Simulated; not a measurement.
Crystal: S, diamond type, 2 atoms in the cell.

All numbers below come from r²SCAN, all-electron LAPW, point nucleus (development build).

k-mesh 10×10×10 Γ-centred; Fermi–Dirac smearing of 0.1 eV; no spin polarisation.

| V (Å³/atom) | a (Å) | E − E(min) (meV/atom) | P (GPa) |
| --- | --- | --- | --- |
| 22.351 | 5.6337 | 16.27 | 3.55 |
| 23.079 | 5.6943 | 4.30 | 1.75 |
| 23.808 | 5.7536 | 0.00 | 0.17 |
| 24.537 | 5.8117 | 2.43 | -1.21 |
| 25.266 | 5.8687 | 10.74 | -2.41 |

Question: Fit a third-order Birch–Murnaghan equation of state to the energies.

Answer: V₀ = 23.894 Å³/atom (a₀ = 5.761 Å), B₀ = 47.6 GPa, B₀′ = 3.36.

This cubic structure is a model: it isn't the usual form of the substance at ambient conditions, and such phases are metastable or hypothetical. The k-mesh is modest, so these values aren't fully converged in k.
